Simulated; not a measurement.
These are results of DFT PBE, scalar-relativistic, plane waves, PAW, not measurements. All cells share a 420 eV cutoff and Γ-centred k meshes spaced at most about 0.3 Å⁻¹ (about 0.25 or finer for metals, 2π included). Cells run with spin keep no moment; the others have no spin polarisation.

Each guess is relaxed in cell and atoms at zero pressure, on a coarse mesh first where it starts far from rest and then on a converged one. The steps can't lower the symmetry of the start, but it can rise. Energies are static (0 K, no zero-point motion).

Two unrelaxed guesses for B2N3O:

Guess 1.

Space group R-3m:H (No. 166). a = 4.350 Å, b = 4.350 Å, c = 10.723 Å, α = 90.00°, β = 90.00°, γ = 120.00°
```
atom  site  symmetry       x       y       z
   B    6c        3m  0.0000  0.0000  0.1247
   N    9e      .2/m  0.0000  0.5000  0.0000
   O    3b       -3m  0.3333  0.6667  0.1667
```

Guess 2.

Space group P-3m1 (No. 164). a = 3.555 Å, b = 3.555 Å, c = 6.136 Å, α = 90.00°, β = 90.00°, γ = 120.00°
```json
{"atom": "B", "site": "2c", "symmetry": "3m.", "x": "0.0000", "y": "0.0000", "z": "0.7635"}
{"atom": "N", "site": "2d", "symmetry": "3m.", "x": "0.3333", "y": "0.6667", "z": "0.0739"}
{"atom": "N", "site": "1b", "symmetry": "-3m.", "x": "0.0000", "y": "0.0000", "z": "0.5000"}
{"atom": "O", "site": "1a", "symmetry": "-3m.", "x": "0.0000", "y": "0.0000", "z": "0.0000"}
```

**Question.** Do they relax into the same structure? If not, which is lower?

**Answer.** No. Guess 1 ends lower, by 1.15 eV/atom. Guess 1: R-3m at 9.8 Å³/atom → R-3m at 11.4 Å³/atom; Guess 2: P-3m1 at 11.2 Å³/atom → P6/mmm at 11.7 Å³/atom. Counting B or N atoms around O (for each partner element, those within 1.25 times its shortest distance or 1.15 times the sum of covalent radii, where it is the nearest in units of that sum or under 1.3), the end of guess 1 and the end of guess 2 both have O 2. End of guess 1. Conventional cell: a = 4.160 Å, c = 13.647 Å. B has 1 O at 1.36 Å and 3 N at 1.51 Å; N is surrounded by 2 B at 1.51 Å; around O lie 2 B at 1.36 Å. End of guess 2. Conventional cell: a = 3.953 Å, c = 5.197 Å. B is surrounded by 1 O at 1.30 Å, 1 N at 1.30 Å, 2 B at 2.60 Å and 6 N at 2.63 Å; N on a site of symmetry -6m2 has 3 N at 2.28 Å, 3 O at 2.28 Å and 6 B at 2.63 Å (long contacts); O has 2 B at 1.30 Å and 6 N at 2.28 Å; 1 more site not described.

Ends held by symmetry can be saddle points. Even the lowest of the cells shown lies +0.14 eV/atom against the elements. No dispersion correction is applied, so the spacing and binding between layers, chains or molecules are poorly described (P6/mmm), and this can change margins and order among such cells. In R-3m an odd number of electrons in the primitive cell allows no gap without spin; a larger cell or a magnetic state could open one. A magnetic state wasn't ruled out in cells without spin, among them R-3m. Some types were kept out of the candidates beforehand, so the set may lack a known form.
